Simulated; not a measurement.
Method: DFT PBE, scalar-relativistic, plane waves, PAW. All cells share a 420 eV cutoff and Γ-centred k meshes spaced at most about 0.3 Å⁻¹ (about 0.25 or finer for metals, 2π included). No spin polarisation in the final relaxations.

Each of these unrelaxed guesses is relaxed in cell and atoms within its symmetry. A guess keeps its type if space group and coordination stay and the shape of the cell changes little (axis ratios within about 15 %, angles within 6°); the volume may change.

1. Sc3Ru

```
CELL_PARAMETERS angstrom
3.81765 0.00000 0.00000
0.00000 3.81765 0.00000
0.00000 0.00000 3.81765
ATOMIC_POSITIONS crystal
Sc 0.00000 0.50000 0.50000
Sc 0.50000 0.00000 0.50000
Sc 0.50000 0.50000 0.00000
Ru 0.00000 0.00000 0.00000
```

2. NbTe6Mo2

```
CELL_PARAMETERS angstrom
3.73247 0.00000 0.00000
-1.86623 3.23241 0.00000
0.00000 0.00000 21.51398
ATOMIC_POSITIONS crystal
Nb 0.00000 0.00000 0.00000
Te 0.66667 0.33333 0.24854
Te 0.66667 0.33333 0.58188
Te 0.66667 0.33333 0.91521
Te 0.33333 0.66667 0.08479
Te 0.33333 0.66667 0.41812
Te 0.33333 0.66667 0.75146
Mo 0.00000 0.00000 0.33333
Mo 0.00000 0.00000 0.66667
```

3. ScAl3N4

```
CELL_PARAMETERS angstrom
-2.36967 2.36967 4.73934
2.36967 -2.36967 4.73934
2.36967 2.36967 -4.73934
ATOMIC_POSITIONS crystal
Sc 0.00000 0.00000 0.00000
Al 0.50000 0.50000 0.00000
Al 0.75000 0.25000 0.50000
Al 0.25000 0.75000 0.50000
N 0.75000 0.75000 0.00000
N 0.25000 0.25000 0.00000
N 0.50000 0.00000 0.50000
N 0.00000 0.50000 0.50000
```

4. Al3B2Sb

```
CELL_PARAMETERS angstrom
4.65837 0.00000 0.00000
-2.32918 4.03427 0.00000
0.00000 0.00000 5.11823
ATOMIC_POSITIONS crystal
Al 0.24979 0.00000 0.00000
Al 0.00000 0.24979 0.00000
Al 0.75021 0.75021 0.00000
B 0.33333 0.66667 0.50000
B 0.66667 0.33333 0.50000
Sb 0.00000 0.00000 0.50000
```

**Question.** Which guesses survive the relaxation?

**Answer.** Guesses 1, 2 and 3 keep their type.

| guess | kept | start group | end group | V start (Å³/atom) | V end | b/a and c/a, end over start | nearest neighbours start | nearest neighbours end |
| --- | --- | --- | --- | --- | --- | --- | --- | --- |
| 1 | yes | Pm-3m | Pm-3m | 13.9 | 19.9 | 1.00, 1.00 | Ru 12, Sc 12 | Ru 12, Sc 12 |
| 2 | yes | P-3m1 | P-3m1 | 28.8 | 28.7 | 1.00, 1.14 | Mo 6, Nb 6, Te 3 | Mo 6, Nb 6, Te 3 |
| 3 | yes | I4/mmm | I4/mmm | 13.3 | 9.3 | 1.00, 0.97 | Al 6, N 6, Sc 6 | Al 6, N 6, Sc 6 |
| 4 | no | P-62m | P6/mmm | 16.0 | 15.3 | - | Al 2, B 6, Sb 12 | Al 4, B 6, Sb 2 |

Neighbours count within 15 % of an atom's shortest distance; end groups are read at 0.02 Å (0.05 Å in metals).

Weakly bound directions are ill-defined at this level, which has no dispersion term (NbTe6Mo2 P-3m1). Spin–orbit coupling, which can matter for Sb and Te, is left out. A magnetic state wasn't ruled out in cells without spin, among them Sc3Ru Pm-3m. Cells relaxed within their symmetry can be saddle points; a later kick test found a lower structure for Al3B2Sb P6/mmm.

Time and hardware: 4 of the runs behind this (PBE cell relaxation; inputs of 4 to 9 atoms) took 16 s to 2.9 min of wall time each, on one thread of Intel Xeon 6975P-C (Granite Rapids) or Intel Xeon at 2.7 GHz. Launch command: `dft run input.yaml --threads 1 --pin off --max-ram 2560MiB --backend cpu --events-out ev --progress --plain --runs-dir out`. The hosts were shared with other jobs. The program was a development build.
